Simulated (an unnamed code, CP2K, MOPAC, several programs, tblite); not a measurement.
Energy against volume for Cd2SeS, ordered on the rocksalt lattice (R-3m) with 4 atoms a cell, at fixed shape and fractional coordinates, computed by several methods (PBE and r2SCAN, where shown, with plane waves in the unnamed code); the cell shown is that of r2SCAN. With free coordinates or axes held, a curve is too stiff, and on another method's shape its minimum isn't the method's own volume. It is trigonal, R-3m (No. 166); conventional cell a = 3.939 Å, c = 19.296 Å, 21.61 Å³ an atom. Around S lie 6 Cd at 2.75 Å; around Se lie 6 Cd at 2.82 Å; around Cd lie 3 S at 2.75 Å and 3 Se at 2.82 Å. (Calculated; spin-unpolarised; the phase may be known or hypothetical.) Energies count from each curve's lowest point; fits are third-order Birch-Murnaghan.

```yaml
crystal:
  lattice:
    - [1.96948, 1.13708, 6.43184]
    - [-1.96948, 1.13708, 6.43184]
    - [0.00000, -2.27416, 6.43184]
  atoms:
    - { symbol: S, position: [0.00000, 0.00000, 0.00000] }
    - { symbol: Se, position: [0.50000, 0.50000, 0.50000] }
    - { symbol: Cd, position: [0.25300, 0.25300, 0.25300] }
    - { symbol: Cd, position: [0.74700, 0.74700, 0.74700] }
```

Task: PM7 (MOPAC), on the shape of the cell shown, as a cluster of 108 atoms at the zone centre, gives

| V (Å³/atom) | E (meV/atom) |
| --- | --- |
| 19.013 | 784.76 |
| 20.309 | 371.27 |
| 21.606 | 130.87 |
| 22.902 | 18.05 |
| 24.198 | 0.00 |

What equilibrium volume and bulk modulus follow?

Result: V₀ = 23.83 Å³ an atom and B₀ = 173 GPa. The lowest point lies at an end of the range, so the fit is barely bracketed.

Task: PBE/DZVP (CP2K), on the shape of the cell shown, gives
```
V (Å³/atom)  E (meV/atom)
     19.013        154.51
     20.309         54.88
     21.606          8.29
     22.902          0.00
     24.198         19.22
```
What equilibrium volume and bulk modulus follow?

Result: V₀ = 22.59 Å³ an atom and B₀ = 64 GPa.

GFN2-xTB (tblite), on the shape of the cell shown, as a cluster of 108 atoms at the zone centre:

| V (Å³/atom) | E (meV/atom) |
| --- | --- |
| 19.013 | 139.27 |
| 20.309 | 62.79 |
| 21.606 | 19.71 |
| 22.902 | 1.59 |
| 24.198 | 0.00 |

V₀ = 23.65 Å³ an atom and B₀ = 32 GPa. The lowest point lies at an end of the range, so the fit is barely bracketed.

light PBE (260 eV and a coarse mesh), on the shape of the cell shown:

| V (Å³/atom) | E (meV/atom) |
| --- | --- |
| 19.877 | 78.23 |
| 20.741 | 21.42 |
| 21.606 | 7.85 |
| 22.470 | 7.55 |
| 23.334 | 0.00 |
| 24.198 | 21.29 |

The points scatter about the fit by more than 0.3 meV an atom, since at so low a cutoff the number of plane waves jumps with the volume, so no fit is quoted.

PBE/SZV (CP2K), on the shape of the cell shown:
```tsv
V (Å³/atom)	E (meV/atom)
19.013	185.44
20.309	65.59
21.606	9.98
22.902	0.00
24.198	21.98
```
V₀ = 22.60 Å³ an atom and B₀ = 74 GPa.

Wall-clock times, where recorded: PBE single point in the unnamed code (6 runs, 4 atoms), 0.88 to 1.2 s each on 2 threads. They ran on Arm Neoverse V1. Each time covers all that its run computed. The hosts were shared, and the unnamed code was a development build.
